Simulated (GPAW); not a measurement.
# F (C2/c): G0W0 with GPAW, start to end, part 2 of 2

How does a plane-wave GW calculation on F (C2/c) run from the first input to the gap?

GPAW 26.7.0; LDA and many-body steps on it, plane waves. Known limits of the many-body steps: not at the basis limit; coarse k mesh.

So far. Step 3 (Bands along the symmetry lines): The gap is 2.516 eV, as in the run before at this level. Step 4 (Empty states on the mesh, 4×4×2 mesh, 52 bands): On this mesh the gap is 2.516 eV.

### Step 5. Screening and self-energy, 4×4×2 mesh, 42 bands, screening to 50 eV

Now the one-shot GW correction: screening in the RPA, then the self-energy of the levels asked for.

This step: G0W0 on LDA, plane waves, PAW.

Contents of run.py:

```python
import json
import numpy as np
from gpaw.mpi import world
from gpaw.response.g0w0 import G0W0

gw = G0W0('full.gpw',
    filename='gw',
    kpts=[0],
    bands=(12, 16),
    ecut=50,
    nbands=42,
    integrate_gamma='WS',
    ppa=True)
gw.calculate()
res = {mode: {k: v for k, v in r.items() if k != 'sigma_eskwn'}
       for mode, r in gw.all_results.items()}

if world.rank == 0:
    with open('result.json', 'w') as f:
        json.dump(res, f, default=lambda x: x.tolist())
```

Launch:

```bash
> mpirun -n 4 gpaw python run.py
```

Numbers of over 12 decimals in the logs are rounded to 6 here.

The log of the run:

```text
Using integrator: PointIntegrator
FrequencyGridDescriptor(from 0.000+0.000j to 0.000+27.211j eV, 2 points)
Nonperiodic BCs:  [False False False]
Using integrator: PointIntegrator
FrequencyGridDescriptor(from 0.000+0.000j to 0.000+27.211j eV, 2 points)
Nonperiodic BCs:  [False False False]
  ___  _ _ _
 |   || | | |
 | | || | | |
 |__ ||_____|
 |___|

BZ k-points: Symmetries present (total): 2

  [... matrices ...]
32 k-points: 4 x 4 x 2 Monkhorst-Pack grid + [1/8,1/8,1/4]
20 k-points in the irreducible part of the Brillouin zone
       k-points in crystal coordinates                weights
   0:     0.00000000    0.00000000    0.00000000          1/32
   1:     0.00000000    0.00000000    0.50000000          1/32
   2:     0.00000000    0.25000000    0.00000000          2/32
   3:     0.00000000    0.25000000    0.50000000          2/32
   4:     0.00000000    0.50000000    0.00000000          1/32
   5:     0.00000000    0.50000000    0.50000000          1/32
   6:     0.25000000   -0.25000000    0.00000000          2/32
   7:     0.25000000   -0.25000000    0.50000000          2/32
   8:     0.25000000    0.00000000    0.00000000          2/32
   9:     0.25000000    0.00000000    0.50000000          2/32
          ...
  19:     0.50000000    0.50000000    0.50000000          1/32

Distributing spins, k-points and bands (1 x 1 x 4) over 4 processes
Number of blocks: 1

Quasi particle states:
k-points (IBZ indices): [0]
Band range: (12, 16)
  [... matrices ...]
Computational parameters:
Plane wave cut-off: 50 eV
Number of bands: 42
Coulomb cutoff: None
Broadening: 0.1 eV

fxc modes: GW
Kernel: RPA
Using Godby-Needs plasmon-pole approximation:
  Fitting energy: i*E0, E0 = 1.000 Hartree
Summing all q:

Calculating screened Coulomb potential
No Coulomb truncation
FrequencyGridDescriptor(from 0.000+0.000j to 0.000+27.211j eV, 2 points)
Removing empty qpoint cache files...

Calculating chi0 body with:
    Ground state adapter containing:
    Number of spins: 1
    Number of kpoints: 32
    Number of irreducible kpoints: 20
    Number of completely occupied states: 14
    Number of partially occupied states: 14
    Occupied states memory: 2.7685546875 M / cpu

    Linear response parametrization:
    q_c: [0.0, 0.0, 0.0]
    Number of frequency points: 2
    Planewave cutoff: 50.0
    Number of bands: 42
    Number of planewaves: 43
    Broadening (eta): 1e-06
    comm.size: 4
    kncomm.size: 4
    blockcomm.size: 1

    Memory estimate of potentially large arrays:
        chi0_wGG: 0.056427 M / cpu
Integrating chi0 body.

Symmetries of q_c:
    Direct symmetries (Uq -> q): 2
    Indirect symmetries (TUq -> q): 0
In total 2 allowed symmetries.

  [... matrices ...]
20 groups of equivalent kpoints. 37.5% reduction.

Integral kind: response function
Integrating chi0 head and wings.

Symmetries of q_c:
    Direct symmetries (Uq -> q): 2
    Indirect symmetries (TUq -> q): 0
In total 2 allowed symmetries.

  [... matrices ...]
20 groups of equivalent kpoints. 37.5% reduction.

Integral kind: response function wings

Calculating chi0 body with:
    Ground state adapter containing:
    Number of spins: 1
    Number of kpoints: 32
    Number of irreducible kpoints: 20
    Number of completely occupied states: 14
    Number of partially occupied states: 14
    Occupied states memory: 2.7685546875 M / cpu

    Linear response parametrization:
[... the further q-points ...]

Results:
f:      Occupation numbers
eps:     KS-eigenvalues [eV]
vxc:     KS vxc [eV]
exx:     Exact exchange [eV]
sigma:   Self-energies [eV]
dsigma:  Self-energy derivatives
Z:       Renormalization factors
qp:      QP-energies [eV]

k-point 0 (0): (0.000, 0.000, 0.000)                GW
band       f     eps     vxc     exx   sigma  dsigma       Z      qp
                                                                   GW
  12   1.000  -3.744 -25.440 -33.951   5.118  -0.237   0.808  -6.486
  13   1.000  -3.685 -25.492 -34.008   5.121  -0.236   0.809  -6.431
  14   0.000  -1.169 -24.337 -16.659  -2.461  -0.211   0.826   3.138
  15   0.000  -0.023 -26.559 -17.739  -2.777  -0.243   0.804   4.837
```

Wall time 15 s (4 MPI ranks of Arm Neoverse V2, shared host); peak memory 0.79 GiB.

This step gave:

```yaml
g0w0_gap_on_the_points_computed: 9.569 eV
least_direct_g0w0_gap_on_the_computed_points: 9.569 eV
z_at_the_valence_top: 0.8089
z_at_the_conduction_bottom: 0.8256
starting_gap_on_the_mesh: 2.516 eV
k_of_the_valence_top: 0, 0, 0
k_of_the_conduction_bottom: 0, 0, 0
```

The gap on the mesh goes from 2.52 eV to 9.57 eV, a correction of +7.05 eV.

Limits: finite bands, cutoff and mesh; coarse k mesh. v1 is the top filled band, c1 the lowest empty one. Levels before and after the correction, in eV, zero at the valence-band top of each column:

|  | conduction bottom | valence top |
| --- | --- | --- |
| Kohn-Sham | 2.52 | 0.00 |
| G0W0 | 9.57 | 0.00 |

|  | level | energy (eV) |
| --- | --- | --- |
| Kohn-Sham | Γ v2 | -0.059 |
| Kohn-Sham | Γ v1 | 0.000 |
| Kohn-Sham | Γ c1 | 2.516 |
| Kohn-Sham | Γ c2 | 3.662 |
| G0W0 | Γ v2 | -0.055 |
| G0W0 | Γ v1 | 0.000 |
| G0W0 | Γ c1 | 9.569 |
| G0W0 | Γ c2 | 11.268 |

### Step 6. Where the time went

Times are wall times on 4 MPI ranks of Arm Neoverse V2, shared host, good to a factor of about two.

| step | time | share | memory (GiB) |
| --- | --- | --- | --- |
| ground state | 20 s | 35 % | 0.74 |
| bands along the symmetry lines | 11 s | 19 % | 0.74 |
| empty states on the mesh | 12 s | 20 % | 0.72 |
| screening and self-energy | 15 s | 26 % | 0.79 |

### Step 7. Summary of results

| Property | Result |
| --- | --- |
| LDA gap | 2.52 eV, direct |
| G0W0 gap on the mesh | 9.57 eV |
| GW settings | 4×4×2 mesh, 42 bands, screening to 50 eV, Godby-Needs plasmon pole |
| known limits | not at the basis limit; coarse k mesh |

**Reading.** G0W0 moves the gap on the mesh from 2.52 eV to 9.57 eV (+7.05 eV), with Z of 0.81 and 0.83 at the edges. Only 1 of the mesh's irreducible points was corrected, so a valley elsewhere could overtake. Bands and cutoff are finite, so the gap is not at the basis limit. The miss can reach some tenths of an eV and take either sign; the mesh is an error of its own. These stock PAW sets were not made for GW. In the G0W0 run levels were corrected at 1 k point alone, so a gap called «on the mesh» is the least over those, and an edge elsewhere would be missed. The 4×4×2 mesh is coarse for this cell, which bears on the long-range parts of exchange and screening.

[Paths, hosts, dates, memory and timing lines, banners, echoed tables and standing remarks are left out of the program output.]

[Logs are printed without paths, hosts, clocks, repeated set-up lines and the standing remarks that a program may print on its own settings, such as how far it seeks lower states.]

[Runs of the session that timed out or met a known fault of the program may be left out.]

[Hosts, paths, dates, database ids (printed as entryN), source tags and the programs' standing remarks are cut or masked in the printed files.]
